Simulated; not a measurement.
AlAs (zincblende type), DFT, r2SCAN, all-electron LAPW, scalar-relativistic, on 1 thread of Arm Neoverse V1 (shared host).

Command: `dft run input.yaml --threads 1 --pin off --max-ram 2048MiB --backend cpu --events-out ev --progress --plain --runs-dir out`

```yaml
crystal:
  lattice:
    - [0.0, 2.7808889154, 2.7808889154]
    - [2.7808889154, 0.0, 2.7808889154]
    - [2.7808889154, 2.7808889154, 0.0]
  atoms:
    - { symbol: Al, position: [0.0, 0.0, 0.0] }
    - { symbol: As, position: [0.25, 0.25, 0.25] }
kpoints:
  mp_grid: { grid: [11, 11, 11] }
  band_path:
    path:
      - [0.0, 0.0, 0.0]
      - [-0.5, -0.5, 0.0]
      - [-0.375, -0.375, 0.25]
      - [-0.375, 0.0, 0.375]
      - [0.0, 0.0, 0.0]
      - [0.0, 0.0, 0.5]
      - [-0.5, -0.25, 0.25]
      - [-0.5, -0.5, 0.0]
    npoints: 8
scf:
  occupations: { method: fermi_dirac, width: 0.08 }
hamiltonian:
  xc: r2scan
  pseudopotentials: { kind: all_electron, lapw: { basis_error: 0.001 } }
output:
  forces: true
  stress: true
  eigenvalues: true
  populations: true
  dos: { projected: true, de: 0.2, e_range: [-14, 8] }
```

Question: How large is the problem that the program sets up?

Answer: 56 irreducible k-points, 411 plane waves at Γ, 21 bands.

Question: About how long does it take?

Answer: 30 s of wall time for 7 SCF iterations. Times on shared machines scatter by tens of per cent.
